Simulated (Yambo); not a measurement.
**GaF in Yambo: convergence with bands in self energy**

GaF:

```
Ga F
1.0
     0.00000    2.57696    2.57696
     2.57696    0.00000    2.57696
     2.57696    2.57696    0.00000
Ga F
1 1
Direct
  0.25000 0.25000 0.25000
  0.00000 0.00000 0.00000
```

The cell was built by a generator and needn't be a form met in nature.

- Program: Yambo 5.3.0
- Task: G0W0 quasiparticle levels
- Functional: PBE
- Potentials or basis: PseudoDojo 0.4 SR PBE stringent
- Cutoff: 1551 eV
- Density cutoff: 6204 eV
- k mesh: 6 × 6 × 6
- Occupations: fixed
- Spin: no spin polarisation
- k mesh of the self-consistent run: 10 × 10 × 10
- Random integration of the Coulomb term: yes
- Direction of the field or of q to 0: x + y + z
- Broadening: 0.1 eV
- States corrected: Γ and the k points of the band edges
- Frequency dependence of W: plasmon pole
- Terminator of the band sum in the self-energy: none
- Quasiparticle equation: linearised (Newton)
- Imaginary frequency of the plasmon-pole fit: 27.2114 eV
- Bands in the response: 164
- Bands in the self-energy: 34
- Cutoff of the response matrix: 12 Ry
- Cutoff of exchange and Vxc: 114 Ry
- Bands corrected (first, last): [13, 15]

These are the settings of the first run; the series varies bands in self energy, with any setting tied to it.

```tsv
bands in self energy	quasiparticle gap at the points computed (eV)
34	0.949
54	1.068
94	1.173
164	1.232
```

Not settled before the last step: the quasiparticle gap at the points computed (to 0.05 eV). The tightest run that finished is the yardstick and may itself not be fully converged.

Caveat, for the tightest run too: this version prints the column dSc/dw multiplied by 27.2.

Cost: 4 timed runs behind this (inputs of 2 atoms) took 59 s to 33 min of wall time each, on one thread of Arm Neoverse V2. The hosts were shared with other jobs. The ground-state runs before Yambo's aren't counted.
